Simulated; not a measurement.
Level of theory: DFT PBE, scalar-relativistic, plane waves, PAW. All cells share a 420 eV cutoff and Γ-centred k meshes spaced at most about 0.3 Å⁻¹ (about 0.25 or finer for metals, 2π included). No spin polarisation.

Each guess is relaxed in cell and atoms at zero pressure, on a coarse mesh first where it starts far from rest and then on a converged one. The steps can't lower the symmetry of the start, but it can rise. Energies are static (0 K, no zero-point motion).

Two unrelaxed guesses for Si2Sn:

A.

Space group P6_3/mmc (No. 194). a = 3.049 Å, b = 3.049 Å, c = 14.528 Å, α = 90.00°, β = 90.00°, γ = 120.00°
```json
{"atom": "Si", "site": "4f", "symmetry": "3m.", "x": "0.3333", "y": "0.6667", "z": "0.0833"}
{"atom": "Sn", "site": "2d", "symmetry": "-6m2", "x": "0.3333", "y": "0.6667", "z": "0.7500"}
```

B.

Space group P-3m1 (No. 164). a = 3.806 Å, b = 3.806 Å, c = 9.322 Å, α = 90.00°, β = 90.00°, γ = 120.00°
| atom | site | symmetry | x | y | z |
| --- | --- | --- | --- | --- | --- |
| Si | 2d | 3m. | 0.3333 | 0.6667 | 0.5417 |
| Si | 2d | 3m. | 0.6667 | 0.3333 | 0.2083 |
| Sn | 2c | 3m. | 0.0000 | 0.0000 | 0.8750 |

Question: Do they relax into the same structure? If not, which is lower?

Answer: No. B ends lower, by 139 meV/atom. A: P6_3/mmc at 19.5 Å³/atom → P6_3/mmc at 21.6 Å³/atom; B: P-3m1 at 19.5 Å³/atom → P-3m1 at 25.3 Å³/atom. Counting Si atoms around Sn (those within 1.25 times the shortest such distance or 1.15 times the sum of covalent radii; the shortest distance is added where it is long for a bond), the end of A has Sn 8 from 3.1 Å and the end of B has Sn 3. End of A. Conventional cell: a = 3.700 Å, c = 10.939 Å. Around Si lie 3 Si at 2.38 Å and 4 Sn at 3.08–3.26 Å; Sn is surrounded by 8 Si at 3.08–3.26 Å and 6 Sn at 3.70 Å. End of B. Conventional cell: a = 4.149 Å, c = 10.174 Å. Si on its first site is surrounded by 4 Si at 2.36–2.50 Å; around Si on its second site lie 1 Si at 2.36 Å and 3 Sn at 2.57 Å; Sn has 3 Si at 2.57 Å and 1 Sn at 2.86 Å.

Ends held by symmetry can be saddle points. Even the lowest of the cells shown lies +0.13 eV/atom against the elements. Some types were kept out of the candidates beforehand, so the set may lack a known form.
